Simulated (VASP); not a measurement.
Input of a VASP 6.6.1 run:

Contents of POSCAR:

```
YSb
1.0
    0.0733508092      3.4954826260      3.4954826260
    3.4954826260      0.0733508092      3.4954826260
    3.4954826260      3.4954826260      0.0733508092
Y Sb
1 1
Direct
    0.0022565701      0.0022565701      0.0022565701
    0.2477434299      0.2477434299      0.2477434299
```

Contents of INCAR.step1:

```
SYSTEM = YSb
PREC     = Accurate       ! precision mode
ENCUT    = 520            ! plane-wave cutoff, eV
ISMEAR   = 0              ! smearing method
SIGMA    = 0.01           ! smearing width, eV
LREAL    = .FALSE.        ! projectors in reciprocal space
LASPH    = .TRUE.         ! aspherical terms in the spheres
NELM     = 80             ! most SCF steps
NBANDS   = 15             ! bands
GGA      = PE             ! functional
ALGO     = Normal         ! electronic algorithm
EDIFF    = 1E-4           ! SCF threshold, eV
LWAVE    = .TRUE.         ! write WAVECAR
LCHARG   = .FALSE.        ! write CHGCAR
```

Contents of INCAR.step2:

```
SYSTEM = YSb
PREC     = Accurate       ! precision mode
ENCUT    = 520            ! plane-wave cutoff, eV
EDIFF    = 1E-7           ! SCF threshold, eV
ISMEAR   = 0              ! smearing method
SIGMA    = 0.01           ! smearing width, eV
LREAL    = .FALSE.        ! projectors in reciprocal space
LASPH    = .TRUE.         ! aspherical terms in the spheres
NELM     = 80             ! most SCF steps
ALGO     = Normal         ! electronic algorithm
ISIF     = 2              ! what is computed and relaxed
LWAVE    = .FALSE.        ! write WAVECAR
LCHARG   = .FALSE.        ! write CHGCAR
METAGGA  = R2SCAN         ! meta-GGA
LMIXTAU  = .TRUE.       
NBANDS   = 15             ! bands
ISTART   = 1
```

KPOINTS

```
Automatic mesh
0
G
  6 6 6
  0 0 0
```

Potentials or basis: VASP PAW PBE potentials, release 64 (Y_sv, Sb).

Launch:

```bash
$ cat potpaw_PBE.64/Y_sv/POTCAR potpaw_PBE.64/Sb/POTCAR > POTCAR
$ cp INCAR.step1 INCAR
$ mpirun -np 1 vasp_std > vasp.out
$ cp INCAR.step2 INCAR
$ mpirun -np 1 vasp_std > vasp.out
```

(1) What does it give for the pressure?

(2) Predict the band gap on the k mesh.

Results:

(1) 0.4 GPa.

(2) 1.67 eV, direct.

Caveat: the PAW data sets were made with another functional, which shifts forces and pressure a little; spin-orbit coupling is left out, which moves the levels of the heavy elements.

The r2SCAN single point behind this (2 atoms in its input) took 2 min (wall time) on one MPI rank of Intel Xeon 6975P-C (Granite Rapids). The host was shared, so the time is rough.
